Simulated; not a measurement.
Input

```yaml
crystal:
  lattice:
    - [2.8158885619, 0.0, 0.0]
    - [0.0, 2.8158885619, 0.0]
    - [0.0, 0.0, 2.8158885619]
  atoms:
    - { symbol: Au, position: [0.0, 0.0, 0.0] }
hamiltonian:
  xc: blyp
  pseudopotentials:
    kind: paw
    paw:
      Au: "pseudopotentials/Au.paw"
basis:
  ecutwfc: 420
  fft_grid_basis: typed
kpoints:
  mp_grid: { grid: [18, 18, 18], shift: [0, 0, 0] }
magnetization:
  spin_polarized: false
scf:
  occupations: { method: fermi_dirac, width: 0.1 }
output:
  write_density: true
  write_potential: true
  elf: true
  volumetric_format: npy
```

Terminal output

```
Engine: dft, aarch64-unknown-linux-gnu
Pseudopotentials: kind: paw
Pseudopotential: Au, paw, valence charge 19, recommended cutoff 420 eV (normal) 
Functional definition: BLYP
  parameter beta = 0.0042
  parameter a = 0.04918
  parameter b = 0.132
  parameter c = 0.2533
  parameter d = 0.349
  exchange = b88_x(beta = beta)
  correlation = lyp_c(a = a, b = b, c = c, d = d)
Crystal: 1 atoms, lattice volume = 22.328 Å³
Basis set: ecut = 420 eV, 461 PW (Γ), exchange–correlation on 40×40×40 points (8 copies of the dense FFT grid, shifted against one another)
Bands: 14, of which v1, the nominal top of the filled ones, is band 10 counted from 1 (9 counted from 0)
Symmetry: 48 space group operations
Space group: Pm-3m (ITA 221), of the structure as read, at distance tolerance 2.8e-5 Å
k-points: 220 of 5832
Non-local potential: Au, projectors of the file, l = 0: 3, l = 1: 2, l = 2: 2, l = 3: 1
PAW form: soft (Blöchl's): semilocal exchange-correlation on the pseudo side does not see the compensation charge
PAW frozen core: Au, regenerated for the run's functional, and the local potential with it (the file was generated under x = pbe(κ = 0.804, μ = 0.2195149727645171), c = pbe(β = 0.06672455060314922))
PAW one-centre angular grid: Au, 590 points (default); XC on 64 Gauss nodes
Initial density: superposition of atomic densities (neutral atoms: chi_scale 0, normalization atom), corrected by the library's trained network
Initial wavefunctions: pseudopotential atomic-orbital guess
Functional: x = b88, c = lyp
SCF iter   1: F=—  HF=-13175.996300 eV  |F-HF|=—  |Δ(HF+E_count)|=         —  Δρ=4.64e-3  dr2=6.88e-3  ethr=1.77e-3  ⟨swp⟩=5.1  Hψ=15905  notcnv=0
SCF iter   2: F=—  HF=-13175.995515 eV  |F-HF|=—  |Δ(HF+E_count)|=   7.85e-4  Δρ=2.58e-3  dr2=2.06e-3  ethr=3.62e-5  ⟨swp⟩=1.0  Hψ=4840  notcnv=0
SCF iter   3: F=—  HF=-13175.995263 eV  |F-HF|=—  |Δ(HF+E_count)|=   2.52e-4  Δρ=4.09e-4  dr2=4.32e-5  ethr=1.08e-5  ⟨swp⟩=2.0  Hψ=4053  notcnv=0
SCF iter   4: F=—  HF=-13175.995290 eV  |F-HF|=—  |Δ(HF+E_count)|=   2.68e-5  Δρ=1.28e-4  dr2=3.31e-6  ethr=2.28e-7  ⟨swp⟩=2.0  Hψ=4237  notcnv=0
iter 5 did not close the SCF: its close was put off for the readings that it lacked (scf_convergence_deferred on its scf_iter line)
SCF iter   5: F=-13175.995290 eV  HF=-13175.995290 eV  |F-HF|=3.51e-10  |Δ(HF+E_count)|=   3.15e-7  Δρ=3.92e-6  dr2=3.90e-9  ethr=1.74e-8  ⟨swp⟩=2.3  Hψ=4539  notcnv=0
SCF iter   6: F=-13175.995290 eV  HF=-13175.995290 eV  |F-HF|=7.28e-11  |Δ(HF+E_count)|=  1.09e-10  Δρ=5.71e-7  dr2=2.87e-11  ethr=2.05e-11  ⟨swp⟩=2.0  Hψ=10605  notcnv=0
the search or the solves at the SCF's close seem to have found levels that the self-consistency loop had missed (the run counts 1). By its estimate they hold under 1e-12 electrons; where the run keeps them, the occupations were computed again with them
SCF 1 converged in 6 iterations: F = -13175.995290 eV  dr2 = 2.87e-11
SCF converged after 6 iterations
Free energy (F): -13175.995290 eV
Harris-Foulkes:  -13175.995290 eV  (|F-HF|=7.28e-11)
Internal energy: -13175.985580 eV  (E = F + TS)
E sigma→0 (E₀):  -13175.990435 eV
Entropy (-TS):   -0.009710 eV (-9.710 meV/atom)
Fermi energy:    14.370090 eV
--- Per-component energies (eV) ---
  E_band       = -307.373273
  E_kinetic    = 604.455010
  E_local      = -2190.109243  (includes V_loc(G=0)·N_el)
  E_nonlocal   = 71.366375
  E_hartree    = 917.906394
  E_xc         = -224.205375
  E_vxc        = -269.699023  (∫ρ·V_xc dr)
  E_paw        = -9736.645367  (= ΣΔE_a)
  E_vpaw       = -359.200313  (= ΣTr[D̂ρ^β])
  E_aug_tail   = 0.001311  (compensation charges beyond the density's cutoff)
  E_ewald      = -2618.896979
  E_core_change = 0.142292  (= ΣΔE_core)
  E_smearing   = -0.009710  (= −TS)
  E_closure    = -0.000000  (closes the sum)
  Σ components = -13175.995290   (vs F -13175.995290, Δ=0.00e0)
--- Band table (eV; the first three rows and the last of 220) ---
  k-point 0: bands = ["-90.2555", "-41.5724", "-41.5724", "-41.5724", "7.2153", "9.1927", "9.1927", "12.8699", "12.8699", "12.8699", "27.7606", "27.7606", "27.7606", "32.7438"]
  k-point 1: bands = ["-90.2554", "-41.5771", "-41.5720", "-41.5720", "7.2858", "9.2026", "9.2451", "12.8268", "12.8268", "12.8734", "27.1531", "27.8731", "27.8731", "33.0890"]
  k-point 2: bands = ["-90.2549", "-41.5906", "-41.5710", "-41.5710", "7.4866", "9.2310", "9.4086", "12.7050", "12.7050", "12.8835", "25.8181", "28.2002", "28.2002", "33.4848"]
  k-point 219: bands = ["-90.2381", "-41.6982", "-41.6982", "-41.6982", "9.8719", "9.8719", "9.8719", "13.9691", "13.9691", "22.4017", "22.4017", "22.4017", "25.0569", "25.0706"]
```

Timing: the run behind this took 2.1 s of wall time on 2 threads of Arm Neoverse V1. The host was shared with other jobs. The program was a development build.
